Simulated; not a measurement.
## ZnBr2, a strained cell with displaced atoms

```
CELL_PARAMETERS angstrom
5.77308 3.39110 -0.03596
-1.95193 3.43886 0.07581
-0.07522 -2.19658 5.96389
ATOMIC_POSITIONS crystal
Zn 0.99335 0.01895 0.02331
Zn 0.47297 0.56440 0.00388
Br 0.13310 0.39074 0.76710
Br 0.61133 0.85459 0.77457
Br 0.40365 0.14501 0.26937
Br 0.86810 0.66204 0.24050
```

Method: r2SCAN, no spin polarisation; PAW, plane waves to 500 eV, 3×5×3 (shifted by 0, 0.5, 0 steps) mesh, fermi-dirac occupations (width 0.0433 eV), atoms fixed.

Question: What is the character of the valence top and the conduction bottom?

Answer: Within 0.7 eV of the edges, the states project mainly on Br p (96 %) below the gap and on Zn s (58 %) and Br p (31 %) above it.

Question: What is the formation energy?

Answer: -0.90 eV an atom against the elements' usual phases (free molecules for gases, crystals otherwise, with no correction for O₂ or N₂), so it is bound against them; other compounds may still compete. Relaxing would lower it.

Question: Is there a gap, and of what kind?

Answer: The gap on the k mesh is 3.32 eV; the mesh may miss the band edges, so the true gap of this level can be smaller.

Question: What do density and ELF say about some of the short contacts?

Answer: Zn–Br at 2.40 Å: least valence density 0.45 e/Å³ and ELF 0.33 there. Both are smooth PAW fields, read partly inside the augmentation spheres.

Question: Which atom feels the largest force, and which way?

Answer: The largest is on Br4: 0.95 eV/Å, components (0.19, 0.84, -0.40). It makes 170° with the line to a nearest neighbour, Zn2 at 2.40 Å, pointing away from it.

Question: What does the stress say?

Answer: The pressure is -1.1 GPa (compression positive), so with the atoms held at these fractions the cell would first shrink; the forces are large, so a full relaxation may end otherwise. The principal stresses -3.7, -1.2, 1.5 GPa differ, so its shape would change too.

Origin: a strained cell with displaced atoms, so it need not be a known compound. Caveats: an odd or shifted mesh can miss the band edges, so this level's true gap may be smaller.

Cost: the run behind this (6 atoms in its input) took 33 s of wall time on 2 threads (processor not recorded). The program was a development build.
